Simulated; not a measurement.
Theory: DFT PBE, scalar-relativistic, plane waves, PAW. Cutoff 420 eV, Γ-centred meshes of about 0.25 Å⁻¹ or finer for metals and 0.3 Å⁻¹ for insulators (2π included), Gaussian smearing. No spin polarisation.

Relaxed structures of Ta5AlB2, with energies over the first row. Coordination counts Al or Ta atoms around B (for each partner element, those within 1.25 times its shortest distance or 1.15 times the sum of covalent radii, where it is the nearest in units of that sum or under 1.3; a plus sign parts groups by distance over the sum of covalent radii; a slash parts the counts of unlike sites).

```json
{"#": "1", "form": "P4/mmm", "sites": "Ta 4k, 1a; Al 1c; B 2f", "V (Å³/atom)": "14.9", "coordination": "B 10", "ΔE (meV/atom)": "0"}
{"#": "2", "form": "P4/mmm", "sites": "Ta 4i, 1d; Al 1c; B 1b, 1a", "V (Å³/atom)": "15.0", "coordination": "B 8/12", "ΔE (meV/atom)": "19"}
```

A further structure, relaxed alike:

```cif
data_structure
_symmetry_space_group_name_H-M 'P 1'
_symmetry_Int_Tables_number 1
_cell_length_a 6.9872
_cell_length_b 6.9872
_cell_length_c 6.9872
_cell_angle_alpha 143.840
_cell_angle_beta 143.840
_cell_angle_gamma 52.067
_cell_volume 118.09
loop_
_atom_site_label
_atom_site_type_symbol
_atom_site_fract_x
_atom_site_fract_y
_atom_site_fract_z
_atom_site_occupancy
Ta1 Ta 0.64697 0.14697 0.50000 1
Ta2 Ta 0.85303 0.35303 0.50000 1
Ta3 Ta 0.35303 0.85303 0.50000 1
Ta4 Ta 0.14697 0.64697 0.50000 1
Ta5 Ta 0.00000 0.00000 0.00000 1
Al1 Al 0.50000 0.50000 0.00000 1
B1 B 0.23786 0.23786 0.00000 1
B2 B 0.76214 0.76214 0.00000 1
```

Question: Place it among the others.

Answer: It is the lowest, 275 meV/atom below row 1, with space group I4/mmm (No. 139) and 14.8 Å³/atom. Counting Al or Ta atoms around B, this cell has B 8+1 and row 1 has B 10. Around Ta on a site of symmetry 2mm lie 2 B at 2.45 Å, 1 Ta at 2.59 Å, 2 B at 2.61 Å, 2 Al at 2.85 Å, 2 Ta at 2.85 Å, 4 Ta at 3.07 Å and 1 Ta at 3.69 Å; Ta on a site of symmetry 4/mmm has 8 Ta at 2.85 Å, 2 B at 2.99 Å and 4 Al at 3.07 Å; around Al lie 8 Ta at 2.85 Å, 4 Ta at 3.07 Å and 2 B at 3.29 Å; B is surrounded by 4 Ta at 2.45 Å, 4 Ta at 2.61 Å, 1 Ta at 2.99 Å, 4 B at 3.08 Å and 1 Al at 3.29 Å.

For metals, differences of a few meV/atom aren't resolved. These runs have no spin–orbit coupling, which can matter for Ta. With atoms moved at random, the further cell came back. Row 1 and row 2 had no clear such test and can be saddle points. Some candidate types were left out of the draw beforehand, so a known form may be missing.

Wall time of the runs, where recorded: PBE cell relaxation (3 runs, 8 atoms), 46 s to 1.7 min each on one thread; PBE phonon run, 23 min on 3 threads. They ran on Intel Xeon 6975P-C (Granite Rapids). Launch command of the longest: `dft run input.yaml --threads 3 --pin off --max-ram 7680MiB --backend cpu --events-out ev --progress --plain --runs-dir out`. This isn't a like-for-like benchmark. The hosts were shared, and the program was a development build.
